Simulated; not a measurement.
La₂Sc₄O₉ on the sites of the B-type structure (relaxed group C2/m) at its r2SCAN geometry, run in a PAW code at 4 levels of theory. No magnetic order. The prototype was imposed, so other structures may be more stable.

The PBE+SOC input:
```yaml
crystal:
  lattice:
    - [7.2512301563, -1.6553658816, -0.225439474]
    - [7.2512301563, 1.6553658816, -0.225439474]
    - [-1.8553804745, 0.0, 8.3163698416]
  atoms:
    - { symbol: Sc, position: [0.6139981095, 0.6139981095, 0.4963381445] }
    - { symbol: Sc, position: [0.3860018905, 0.3860018905, 0.5036618555] }
    - { symbol: Sc, position: [0.0270509819, 0.0270509819, 0.8183156828] }
    - { symbol: La, position: [0.6944264285, 0.6944264285, 0.1542901577] }
    - { symbol: La, position: [0.3055735715, 0.3055735715, 0.8457098423] }
    - { symbol: Sc, position: [0.9729490181, 0.9729490181, 0.1816843172] }
    - { symbol: O, position: [0.1178769561, 0.1178769561, 0.2938004365] }
    - { symbol: O, position: [0.8360852296, 0.8360852296, 0.048434618] }
    - { symbol: O, position: [0.8202676706, 0.8202676706, 0.3904409097] }
    - { symbol: O, position: [0.4731361162, 0.4731361162, 0.3371942198] }
    - { symbol: O, position: [0.5268638838, 0.5268638838, 0.6628057802] }
    - { symbol: O, position: [0.5, 0.5, 0.0] }
    - { symbol: O, position: [0.1639147704, 0.1639147704, 0.951565382] }
    - { symbol: O, position: [0.1797323294, 0.1797323294, 0.6095590903] }
    - { symbol: O, position: [0.8821230439, 0.8821230439, 0.7061995635] }
kpoints:
  mp_grid: { grid: [8, 8, 4] }
  band_path:
    path:
      - [0.0, 0.0, 0.0]
      - [-0.2638690235, 0.2638690235, 0.0]
      - [-0.7361309765, -0.2638690235, 0.0]
      - [-0.5, -0.5, 0.0]
      - [-0.5, -0.5, 0.5]
      - [-0.7419871777, -0.2580128223, 0.5]
      - [-0.2580128223, 0.2580128223, 0.5]
      - [0.0, 0.0, 0.5]
      - [-0.5, 0.0, 0.5]
      - [-0.072917, 0.072917, 0.0]
    npoints: 1
hamiltonian:
  xc: pbe
scf:
  occupations: { method: fixed }
  n_extra_bands: 14
magnetization:
  noncollinear: true
  spin_orbit: true
output:
  forces: true
  stress: true
  eigenvalues: true
  write_density: true
  write_potential: true
  elf: true
  volumetric_format: npy
```

Main results, then, where recorded, the levels near the gap in eV from the Fermi energy (columns number the bands from 0), one row a point of the path (Γ, C, C₂, Y₂, M₂, D, D₂, A, L₂, Γ–C (0.28)):
```
Crystal: 15 atoms, lattice volume = 198.265 Å³
Symmetry: 4 space group operations + 4 with time reversal
Magnetic group: BNS 12.59 (UNI 66)
```
```
Basis set: ecut = 420 eV, 3911 PW (Γ), FFT grids on a1−a2, a2, a3
k-points: 78 of 256
SCF converged after 11 iterations
Free energy (F): -26189.552993 eV
Fermi energy:    9.242898 eV
--- Forces (eV/Å), atoms counted from 1 ---
  atom   1  Sc      0.00299      0.00000      0.01615
  atom   2  Sc    -0.00299      0.00000    -0.01615
  atom   3  Sc    -0.01327      0.00000      0.01108
  atom   4  La    -0.03436      0.00000    -0.00303
  atom   5  La      0.03436      0.00000      0.00303
  atom   6  Sc      0.01327      0.00000    -0.01108
  atom   7  O       0.12843      0.00000    -0.04631
  atom   8  O     -0.08710      0.00000    -0.05901
  atom   9  O     -0.05404      0.00000    -0.04924
  atom  10  O     -0.01920      0.00000      0.00037
  atom  11  O       0.01920      0.00000    -0.00037
  atom  12  O       0.00000      0.00000      0.00000
  atom  13  O       0.08710      0.00000      0.05901
  atom  14  O       0.05404      0.00000      0.04924
  atom  15  O     -0.12843      0.00000      0.04631
--- Stress (GPa, compression-positive) ---
        2.383897       0.000000       0.048245
        0.000000       2.608240       0.000000
        0.048246       0.000000       2.266962
  P = ⅓ Tr σ = 2.4197 GPa (24.197 kbar)
```

PBE+SOC gives an indirect gap of 3.28 eV, from Γ–C (0.28 of the way from Γ) to Y₂; the least direct gap is 3.43 eV at Y₂.

Question: In the first input these blocks are replaced (the band path and keys that only write files left aside):
```yaml
hamiltonian:
  xc: r2scan
scf:
  occupations: { method: fixed }
  n_extra_bands: 7
```
(magnetization left out)
What comes out?

Answer:
```
Basis set: ecut = 500 eV, 4991 PW (Γ), FFT grids on a1−a2, a2, a3
k-points: 78 of 256
SCF converged after 8 iterations
Free energy (F): -26240.636777 eV
Fermi energy:    8.945812 eV
--- Forces (eV/Å), atoms counted from 1 ---
  atom   1  Sc    -0.00012      0.00000      0.00010
  atom   2  Sc      0.00012      0.00000    -0.00010
  atom   3  Sc      0.00023      0.00000      0.00048
  atom   4  La      0.00010      0.00000      0.00028
  atom   5  La    -0.00010      0.00000    -0.00028
  atom   6  Sc    -0.00023      0.00000    -0.00048
  atom   7  O     -0.00044      0.00000    -0.00018
  atom   8  O       0.00122      0.00000    -0.00032
  atom   9  O       0.00030      0.00000    -0.00111
  atom  10  O       0.00097      0.00000    -0.00082
  atom  11  O     -0.00097      0.00000      0.00082
  atom  12  O       0.00000      0.00000      0.00000
  atom  13  O     -0.00122      0.00000      0.00032
  atom  14  O     -0.00030      0.00000      0.00111
  atom  15  O       0.00044      0.00000      0.00018
--- Stress (GPa, compression-positive) ---
        0.001902       0.000000      -0.004061
        0.000000       0.012412       0.000000
       -0.004061       0.000000      -0.006939
  P = ⅓ Tr σ = 0.0025 GPa (0.025 kbar)
```
```tsv
band_57	band_58	band_59	band_60	band_61	band_62
-0.341	-0.214	-0.005	3.958	4.095	4.509
-0.456	-0.215	-0.139	4.892	4.906	4.966
-0.456	-0.215	-0.139	4.892	4.906	4.966
-0.512	-0.380	-0.148	3.744	4.282	4.460
-0.498	-0.353	-0.322	4.090	4.188	4.361
-0.545	-0.292	-0.258	4.835	4.881	5.149
-0.545	-0.292	-0.258	4.835	4.881	5.149
-0.519	-0.363	-0.061	4.167	4.284	4.458
-0.584	-0.322	-0.242	4.865	4.893	5.080
-0.348	-0.281	0.008	4.257	4.284	4.664
```
r2SCAN gives an indirect gap of 3.74 eV, from Γ–C (0.28 of the way from Γ) to Y₂; the least direct gap is 3.89 eV at Y₂. The mean stress is close to zero (0.00 GPa).

Question: In the first input these blocks are replaced (the band path and keys that only write files left aside):
```yaml
kpoints:
  mp_grid: { grid: [4, 4, 2] }
hamiltonian:
  xc: hse06
scf:
  occupations: { method: fixed }
  n_extra_bands: 7
```
(magnetization left out)
What comes out?

Answer:
```
Basis set: ecut = 420 eV, 3911 PW (Γ), FFT grids on a1−a2, a2, a3
k-points: 14 of 32
Exchange kernel: α = 0.2500, screened, ω = 0.2079 Å⁻¹, Wigner–Seitz truncation, v(0) = 1030.4254 eV·Å³, q-mesh 4×4×2
hybrid outer 1: dexx = +1.344e-1 eV, tail = 3.48e-4 eV
hybrid outer 2: dexx = +1.044e-5 eV, tail = 9.44e-8 eV, Δε = 8.36e-3 eV, ΔF = 1.27e-2 eV/Å
hybrid outer 3: dexx = +5.255e-9 eV, tail = 2.71e-9 eV, Δε = 8.92e-5 eV, ΔF = 2.69e-4 eV/Å
hybrid SCF converged: 3 outer / 17 inner (+4 warm-up)
Free energy (F): -26187.805477 eV
Fermi energy:    8.292739 eV
--- Forces (eV/Å), atoms counted from 1 ---
  atom   1  Sc    -0.01526      0.00000      0.08850
  atom   2  Sc      0.01526      0.00000    -0.08850
  atom   3  Sc      0.01921      0.00000    -0.01573
  atom   4  La      0.03980      0.00000    -0.07133
  atom   5  La    -0.03980      0.00000      0.07133
  atom   6  Sc    -0.01921      0.00000      0.01573
  atom   7  O       0.00547      0.00000    -0.09150
  atom   8  O       0.00513      0.00000    -0.10885
  atom   9  O       0.00330      0.00000    -0.00090
  atom  10  O       0.05584      0.00000    -0.00173
  atom  11  O     -0.05584      0.00000      0.00173
  atom  12  O       0.00000      0.00000      0.00000
  atom  13  O     -0.00513      0.00000      0.10885
  atom  14  O     -0.00330      0.00000      0.00090
  atom  15  O     -0.00547      0.00000      0.09150
--- Stress (GPa, compression-positive) ---
       -0.984869       0.000000      -0.312383
        0.000000      -0.728532       0.000000
       -0.312383       0.000000      -1.146413
  P = ⅓ Tr σ = -0.9533 GPa (-9.533 kbar)
```
```tsv
band_57	band_58	band_59	band_60	band_61	band_62
-0.401	-0.240	0.000	5.127	5.138	5.630
-0.498	-0.241	-0.173	6.123	6.169	6.232
-0.498	-0.241	-0.173	6.123	6.169	6.232
-0.524	-0.403	-0.180	4.815	5.492	5.515
-0.561	-0.392	-0.327	5.134	5.323	5.517
-0.597	-0.330	-0.287	6.100	6.143	6.400
-0.597	-0.330	-0.287	6.100	6.143	6.400
-0.573	-0.394	-0.085	5.322	5.372	5.537
-0.647	-0.350	-0.279	6.142	6.147	6.355
-0.405	-0.317	0.011	5.338	5.517	5.898
```
HSE06 gives an indirect gap of 4.80 eV, from Γ–C (0.28 of the way from Γ) to Y₂; the least direct gap is 5.00 eV at Y₂. With the atoms held, the mean pressure is -1.0 GPa (compression positive). (The program warns that its thresholds are loose for a hybrid's stress.)

Question: In the first input these blocks are replaced (the band path and keys that only write files left aside):
```yaml
kpoints:
  mp_grid: { grid: [4, 4, 2] }
hamiltonian:
  xc: pbe0
scf:
  occupations: { method: fixed }
  n_extra_bands: 7
```
(magnetization left out)
What comes out?

Answer:
```
Basis set: ecut = 420 eV, 3911 PW (Γ), FFT grids on a1−a2, a2, a3
k-points: 14 of 32
Exchange kernel: α = 0.2500, full range, Wigner–Seitz truncation, v(0) = 11210.9681 eV·Å³, q-mesh 4×4×2
hybrid outer 1: dexx = +1.741e-1 eV, tail = 3.57e-4 eV
hybrid outer 2: dexx = +2.217e-5 eV, tail = 1.60e-7 eV, Δε = 1.01e-2 eV, ΔF = 1.20e-2 eV/Å
hybrid outer 3: dexx = +7.247e-9 eV, tail = 5.10e-9 eV, Δε = 1.61e-4 eV, ΔF = 1.24e-4 eV/Å
hybrid SCF converged: 3 outer / 18 inner (+4 warm-up)
Free energy (F): -26187.412965 eV
Fermi energy:    7.904640 eV
--- Forces (eV/Å), atoms counted from 1 ---
  atom   1  Sc    -0.01151      0.00000      0.08746
  atom   2  Sc      0.01151      0.00000    -0.08746
  atom   3  Sc      0.02584      0.00000    -0.01598
  atom   4  La      0.04008      0.00000    -0.06664
  atom   5  La    -0.04008      0.00000      0.06664
  atom   6  Sc    -0.02584      0.00000      0.01598
  atom   7  O     -0.00123      0.00000    -0.08340
  atom   8  O       0.01227      0.00000    -0.09730
  atom   9  O       0.00633      0.00000      0.00286
  atom  10  O       0.05503      0.00000    -0.00277
  atom  11  O     -0.05503      0.00000      0.00277
  atom  12  O       0.00000      0.00000      0.00000
  atom  13  O     -0.01227      0.00000      0.09730
  atom  14  O     -0.00633      0.00000    -0.00286
  atom  15  O       0.00123      0.00000      0.08340
--- Stress (GPa, compression-positive) ---
       -0.980765       0.000000      -0.313021
        0.000000      -0.690839       0.000000
       -0.313020       0.000000      -1.101548
  P = ⅓ Tr σ = -0.9244 GPa (-9.244 kbar)
```
```tsv
band_57	band_58	band_59	band_60	band_61	band_62
-0.410	-0.242	0.000	5.885	5.897	6.383
-0.503	-0.246	-0.177	6.884	6.933	6.995
-0.503	-0.246	-0.177	6.884	6.933	6.995
-0.527	-0.411	-0.185	5.571	6.253	6.273
-0.561	-0.400	-0.328	5.890	6.083	6.278
-0.603	-0.336	-0.293	6.861	6.906	7.164
-0.603	-0.336	-0.293	6.861	6.906	7.164
-0.582	-0.400	-0.088	6.081	6.133	6.296
-0.654	-0.356	-0.284	6.903	6.909	7.120
-0.415	-0.320	0.013	6.093	6.280	6.656
```
With PBE0 the valence top lies at Γ–C (0.28 of the way from Γ) and the conduction bottom at Y₂, 5.56 eV higher; the smallest vertical gap, at Y₂, is 5.76 eV. With the atoms held, the mean pressure is -0.9 GPa (compression positive). (The program warns that its thresholds are loose for a hybrid's stress.)

Small level splittings and stresses of the hybrids carry the error of their coarser meshes.

Totals of different functionals, or with and without spin-orbit coupling, can't be compared.

Only the levels marked +SOC include spin-orbit coupling.

Cost: 7 timed runs behind this (inputs of 15 atoms) took 24 s to 2 min of wall time each (median 99 s), on one NVIDIA H100 GPU, with 2 threads of AMD EPYC 7R13 (Zen 3). Among them: r2SCAN single point, 24 s; PBE band structure, 46 s; PBE relaxation, 99 s; PBE0 single point, 1.7 min; r2SCAN relaxation, 1.9 min; HSE06 single point, 2 min. Each time covers all that its run computed. The hosts were shared, and the program was a development build.
